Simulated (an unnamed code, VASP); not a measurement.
# SnSe2: VASP beside the unnamed code

File INCAR:

```
SYSTEM = SnSe2
PREC = Accurate
ENCUT = 520
EDIFF = 1E-6
ISMEAR = -1
SIGMA = 0.02
LREAL = .FALSE.
LASPH = .TRUE.
NELM = 60
ALGO = Normal
ISIF = 2
LWAVE = .FALSE.
LCHARG = .FALSE.
LDIPOL = .TRUE.
IDIPOL = 3
DIPOL = 0.5 0.5 0.295
GGA = PE
NBANDS = 20
```

File KPOINTS:

```
Automatic mesh
0
G
  12 12 1
  0 0 0
```

File POSCAR:

```
SnSe2
1.0
    3.7599180831      0.0000000000      0.0000000000
   -1.8799590415      3.2561845761      0.0000000000
    0.0000000000      0.0000000000     30.5319178408
Sn Se
1 2
Direct
    0.3333333333      0.6666666667      0.2947734907
    0.6666666667      0.3333333333      0.3505999524
    0.6666666667      0.3333333333      0.2389470291
```

Input for the unnamed code:

```yaml
crystal:
  lattice:
    - [3.7599180831, 0.0, 0.0]
    - [-1.8799590415, 3.2561845761, 0.0]
    - [0.0, 0.0, 30.5319178408]
  atoms:
    - { symbol: Sn, position: [0.3333333333, 0.6666666667, 0.2947734907] }
    - { symbol: Se, position: [0.6666666667, 0.3333333333, 0.3505999524] }
    - { symbol: Se, position: [0.6666666667, 0.3333333333, 0.2389470291] }
  periodic: [true, true, false]
kpoints:
  mp_grid: { grid: [12, 12, 1] }
  band_path:
    path:
      - [0, 0, 0]
      - [0.5, 0, 0]
      - [0.3333333333333, 0.3333333333333, 0]
      - [0, 0, 0]
    npoints: 10
hamiltonian:
  xc: pbe
scf:
  occupations: { method: fermi_dirac, width: 0.02 }
  n_extra_bands: 4
output:
  forces: true
  stress: true
  eigenvalues: true
```

The cell was built by a generator and needn't be a form met in nature.

Alike in both runs: task single point; functional PBE; k mesh 12 × 12 × 1; occupations fermi-dirac, width 0.02 eV; no spin polarisation.

|  | VASP | unnamed code |
| --- | --- | --- |
| version | VASP 6.6.1 | unnamed code |
| potentials or method | VASP PAW PBE potentials, release 64 (Sn_d, Se) | plane waves, PAW |
| plane-wave cutoff (eV) | 520 | 420 |
| valence electrons in the cell | 26 | 46 |

|  | VASP | unnamed code | unnamed code less VASP |
| --- | --- | --- | --- |
| rms of the force components (eV/Å) | 0.145 | 0.137 | -0.0074 |

Atom by atom the forces differ by 0.007 eV/Å (rms over components). The two sets of potentials don't hold the same shells in valence.

Caveats: spin-orbit coupling is left out, which moves the levels of the heavy elements.

Run times:

|  | VASP | unnamed code |
| --- | --- | --- |
| wall time | not given | 11 s |
| run on | 1 core | 2 threads |
| processor | Intel Xeon Platinum 8559C (Emerald Rapids) | AMD EPYC 7R13 (Zen 3) |
| launch command | `mpirun -np 1 vasp_std > vasp.out` | `dft run input.yaml --threads 2 --pin off --max-ram 20275MiB --backend cpu --events-out ev --progress --plain --runs-dir out` |

Each time is that of a single run on a host shared with other jobs, which can slow it. A run may also have computed things that aren't shown. The unnamed code was a development build. These times show the scale of the cost.
